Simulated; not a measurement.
Input

```yaml
crystal:
  lattice:
    - [-2.8689711766, 2.8693822402, 1.1841905167]
    - [2.8693822402, -2.8689711766, 1.1841905167]
    - [1.4922226764, 1.4922226764, -1.183437653]
  atoms:
    - { symbol: Ni, position: [2.33866e-05, 0.9999766134, 1.0] }
    - { symbol: Ni, position: [0.7499766134, 0.2500233866, 0.5] }
hamiltonian:
  xc: lda
  pseudopotentials:
    kind: paw
    paw:
      Ni: "pseudopotentials/Ni.paw"
basis:
  ecutwfc: 420
  fft_grid_basis: typed
kpoints:
  mp_grid: { grid: [25, 25, 24], shift: [0, 0, 0] }
magnetization:
  spin_polarized: false
scf:
  occupations: { method: fermi_dirac, width: 0.1 }
output:
  write_density: true
  write_potential: true
  elf: true
  volumetric_format: npy
```

and its output:

```
Warning: the record states the generating functional pbe (its physics header spells it `PBE`), which answers neither for hamiltonian.xc's functional nor for the lda family's — results may be inconsistent (PPs are generated against a specific XC)
Engine: dft, aarch64-unknown-linux-gnu
Pseudopotentials: kind: paw
Pseudopotential: Ni, paw, valence charge 18, recommended cutoff 420 eV (normal) 
Functional definition: SPW92
  exchange = slater_x
  correlation = pw_c
Crystal: 2 atoms, lattice volume = 20.283 Å³
Basis set: ecut = 420 eV, 365 PW (Γ)
Bands: 22, of which v1, the nominal top of the filled ones, is band 18 counted from 1 (17 counted from 0)
Symmetry: 4 space group operations
Space group: C2/c (ITA 15), of the structure as read, at distance tolerance 2.7e-5 Å
k-points: 3913 of 15000
Non-local potential: Ni, projectors of the file, l = 0: 3, l = 1: 2, l = 2: 3, l = 3: 1
PAW form: soft (Blöchl's): semilocal exchange-correlation on the pseudo side does not see the compensation charge
PAW frozen core: Ni, regenerated for the run's functional, and the local potential with it (the file was generated under x = pbe(κ = 0.804, μ = 0.2195149727645171), c = pbe(β = 0.06672455060314922))
PAW one-centre angular grid: Ni, 590 points (default); XC on 64 Gauss nodes
Initial density: superposition of atomic densities (neutral atoms: chi_scale 0, normalization atom), corrected by the library's trained network
Initial wavefunctions: pseudopotential atomic-orbital guess
Functional: x = slater, c = lda
SCF iter   1: F=—  HF=-11546.609113 eV  |F-HF|=—  |Δ(HF+E_count)|=         —  Δρ=2.69e-2  dr2=6.42e-2  ethr=1.77e-3  ⟨swp⟩=4.7  Hψ=315735  notcnv=0
SCF iter   2: F=—  HF=-11546.596843 eV  |F-HF|=—  |Δ(HF+E_count)|=   1.23e-2  Δρ=8.98e-3  dr2=7.02e-3  ethr=1.78e-4  ⟨swp⟩=2.9  Hψ=170172  notcnv=0
SCF iter   3: F=—  HF=-11546.595721 eV  |F-HF|=—  |Δ(HF+E_count)|=   1.12e-3  Δρ=1.07e-3  dr2=7.32e-5  ethr=1.95e-5  ⟨swp⟩=2.7  Hψ=139354  notcnv=0
SCF iter   4: F=—  HF=-11546.595686 eV  |F-HF|=—  |Δ(HF+E_count)|=   3.53e-5  Δρ=3.62e-4  dr2=4.97e-6  ethr=2.03e-7  ⟨swp⟩=2.4  Hψ=149663  notcnv=0
SCF iter   5: F=—  HF=-11546.595684 eV  |F-HF|=—  |Δ(HF+E_count)|=   1.90e-6  Δρ=5.60e-5  dr2=2.28e-7  ethr=1.38e-8  ⟨swp⟩=1.4  Hψ=97502  notcnv=0
SCF iter   6: F=-11546.595684 eV  HF=-11546.595684 eV  |F-HF|=1.75e-8  |Δ(HF+E_count)|=   9.90e-8  Δρ=2.06e-5  dr2=1.92e-8  ethr=2.78e-10  ⟨swp⟩=4.4  Hψ=301515  notcnv=0
SCF 1 converged in 6 iterations: F = -11546.595684 eV  dr2 = 1.92e-8
SCF converged after 6 iterations
Free energy (F): -11546.595684 eV
Harris-Foulkes:  -11546.595684 eV  (|F-HF|=1.75e-8)
Internal energy: -11546.436800 eV  (E = F + TS)
E sigma→0 (E₀):  -11546.516242 eV
Entropy (-TS):   -0.158884 eV (-79.442 meV/atom)
Fermi energy:    19.241328 eV
--- Per-component energies (eV) ---
  E_band       = -521.325125
  E_kinetic    = 569.369246
  E_local      = -6662.731755  (includes V_loc(G=0)·N_el)
  E_nonlocal   = 1276.906602
  E_hartree    = 2782.709659
  E_xc         = -170.633710
  E_vxc        = -220.917349  (∫ρ·V_xc dr)
  E_paw        = -3125.316514  (= ΣΔE_a)
  E_vpaw       = -1049.365258  (= ΣTr[D̂ρ^β])
  E_aug_tail   = 0.000972  (compensation charges beyond the density's cutoff)
  E_ewald      = -6217.609539
  E_core_change = 0.868241  (= ΣΔE_core)
  E_smearing   = -0.158884  (= −TS)
  E_closure    = 0.000000  (closes the sum)
  Σ components = -11546.595684   (vs F -11546.595684, Δ=0.00e0)
--- Band table (eV; the first three rows and the last of 3913) ---
  k-point 0: bands = ["-83.1271", "-83.0781", "-44.0605", "-43.8667", "-43.8138", "-43.7631", "-43.7608", "-43.7472", "9.7862", "14.3006", "16.6452", "17.0171", "17.4714", "17.4882", "17.5671", "17.7730", "18.5647", "18.6333", "18.6701", "19.2332", "25.2727", "42.1911"]
  k-point 1: bands = ["-83.1263", "-83.0777", "-44.0587", "-43.8705", "-43.8181", "-43.7655", "-43.7617", "-43.7465", "9.8501", "14.3465", "16.6452", "16.9875", "17.4952", "17.5154", "17.5619", "17.7487", "18.2306", "18.6321", "18.6713", "19.6339", "25.2810", "41.4736"]
  k-point 2: bands = ["-83.1240", "-83.0766", "-44.0535", "-43.8818", "-43.8308", "-43.7716", "-43.7641", "-43.7456", "10.0402", "14.4810", "16.6386", "16.9026", "17.5388", "17.5566", "17.5938", "17.6792", "17.7838", "18.6279", "18.6740", "20.3069", "25.3078", "39.8796"]
  k-point 3912: bands = ["-83.0684", "-83.0684", "-44.1132", "-44.1132", "-43.8376", "-43.8376", "-43.8154", "-43.8154", "14.3695", "14.3695", "15.7975", "15.7975", "18.3064", "18.3064", "19.3050", "19.3050", "19.3384", "19.3384", "19.9536", "19.9536", "27.0931", "27.0931"]
```

Cost: the run behind this (2 atoms in its input) needed 55 s of wall time on 2 threads (processor not recorded). The program was a development build.
